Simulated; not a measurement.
Computed with DFT PBE, scalar-relativistic, plane waves, PAW. All cells share a 420 eV cutoff and Γ-centred k meshes spaced about 0.3 Å⁻¹ or finer (0.25 for metals, 2π included). No spin polarisation.

Temperature and zero-point effects are left out.

Two forms of Be₃Te₄ were relaxed alike.

A.

```cif
data_structure
_symmetry_space_group_name_H-M 'P-4m2'
_symmetry_Int_Tables_number 115
_cell_length_a 3.8807
_cell_length_b 3.8807
_cell_length_c 11.7336
_cell_angle_alpha 90.000
_cell_angle_beta 90.000
_cell_angle_gamma 90.000
_cell_volume 176.71
loop_
_atom_site_label
_atom_site_type_symbol
_atom_site_symmetry_multiplicity
_atom_site_Wyckoff_symbol
_atom_site_fract_x
_atom_site_fract_y
_atom_site_fract_z
_atom_site_occupancy
Be1 Be 2 f 0.50000 0.50000 0.24880 1
Be2 Be 1 a 0.00000 0.00000 0.00000 1
Te1 Te 2 g 0.50000 0.00000 0.36935 1
Te2 Te 2 g 0.50000 0.00000 0.87728 1
```

B.

```cif
data_structure
_symmetry_space_group_name_H-M 'R-3m:H'
_symmetry_Int_Tables_number 166
_cell_length_a 3.8757
_cell_length_b 3.8757
_cell_length_c 38.3625
_cell_angle_alpha 90.000
_cell_angle_beta 90.000
_cell_angle_gamma 120.000
_cell_volume 499.05
loop_
_atom_site_label
_atom_site_type_symbol
_atom_site_symmetry_multiplicity
_atom_site_Wyckoff_symbol
_atom_site_fract_x
_atom_site_fract_y
_atom_site_fract_z
_atom_site_occupancy
Be1 Be 6 c 0.33333 0.66667 0.89903 1
Be2 Be 3 a 0.00000 0.00000 0.00000 1
Te1 Te 6 c 0.33333 0.66667 0.79006 1
Te2 Te 6 c 0.33333 0.66667 0.96251 1
```

Question: Which would you expect to be lower, and how large is the difference?

Answer: A is lower, by 84 meV/atom. A has space group P-4m2 (No. 115), 25.2 Å³/atom and no gap on its mesh; B has space group R-3m (No. 166), 23.8 Å³/atom and no gap. Counting Te atoms around Be (those within 1.25 times the shortest such distance or 1.15 times the sum of covalent radii; a slash parts the counts of unlike sites), A has Be 4 and B has Be 4/6. In A, Be on a site of symmetry 2mm has 4 Te at 2.40–2.44 Å; around Be on a site of symmetry -4m2 lie 4 Te at 2.42 Å; Te on its first site has 2 Be at 2.40 Å; 1 more site not described. In B, around Be on a site of symmetry 3m lie 4 Te at 2.40–2.44 Å; around Be on a site of symmetry -3m lie 6 Te at 2.66 Å; Te on its first site has 3 Be at 2.40 Å; 1 more site not described. Both come from trial cells of a structure search, whose lowest cell (Pmm2, 26.6 Å³/atom) lies 49 meV/atom below the lower of the two.

No dispersion correction is applied, so the spacing and binding between layers, chains or molecules are poorly described (P-4m2, R-3m), and this can change margins and order among such cells. Spin–orbit coupling, which can matter for Te, is left out. A has imaginary phonons (to 91i cm⁻¹), so it is a saddle point at this level. A kick in its own cell came back all the same. Other cells relaxed within their symmetry can be saddle points. Some candidate types were left out of the draw beforehand, so a known form may be missing.

Wall-clock times, where recorded: PBE cell relaxation (3 runs, 7 to 14 atoms), 2.2 to 5.3 min each on 1 to 4 threads; PBE phonon run, 11 min on 3 threads. They ran on AMD EPYC 7R43 (Zen 3). Launch command of the longest: `dft run input.yaml --threads 3 --pin off --max-ram 7680MiB --backend cpu --events-out ev --progress --plain --runs-dir out`. This isn't a like-for-like benchmark. The hosts were shared, and the program was a development build.
